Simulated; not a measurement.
This input for YCl3 (BiF3-type structure) was spoiled on purpose:

```yaml
crystal:
  lattice:
    - [0.0, 3.4622951075, 3.4622951075]
    - [3.4622951075, 0.0, 3.4622951075]
    - [3.4622951075, 3.4622951075, 0.0]
  atoms:
    - { symbol: "Y", position: [0.0, 0.0, 0.0] }
    - { symbol: Cl, position: [0.5, 0.5, 0.5] }
    - { symbol: Cl, position: [0.25, 0.25, 0.25] }
    - { symbol: Cl, position: [0.75, 0.75, 0.75] }
basis:
  ecutwfc: 420
  ecutrho_ratio: 4
kpoints:
  mp_grid: { grid: [10, 10, 10] }
hamiltonian:
  xc: pbe
  hubbard: { sites: [{ species: "Y", l: f, u_eff: 4.0 }] }
scf:
  occupations: { method: gaussian, width: 0.05 }
  max_iter: 50
output:
  forces: true
  stress: true
```

Launched as:
```sh
dft run input.yaml --threads 2 --pin off --max-ram 2662MiB --backend cpu --events-out ev --progress --plain --runs-dir out
```

**Question.** What is wrong with it?

**Answer.** A U on a shell that isn't there. Against the sound input: hamiltonian.hubbard: {"sites": [{"species": "Y", "l": "f", "u_eff": 4.0}]} (the cap on iterations is only a precaution).

What the program printed:

```
Error: inconsistent input (hamiltonian.hubbard.sites[].l, hamiltonian.hubbard.sites[].shell): the file of Y doesn't list 4f, and it can't be added: PBE doesn't bind the shell 4f of the free atom, whose level lies at +0.99 eV. Type an atom or ion with it (hamiltonian.pseudopotentials.projection_atoms), take another file or name another shell
```

The input was refused before any iteration. Cost: 0.11 s on 2 threads of Arm Neoverse V1, with other jobs on the host, peak memory 0.082 GiB. The run before the change (PBE, 420 eV, 10×10×10 mesh) gave:

```tsv
run	P (GPa)	gap on the mesh (eV)	cell moment (μB)	largest force component (eV/Å)
sound	0.0	2.17	–	0.000
```

This is a trial structure; measured cells of the compound in the Crystallography Open Database are in space group C2/m.

Of that run: Kohn–Sham gaps of semilocal functionals lie under measured ones, often by a third or more.
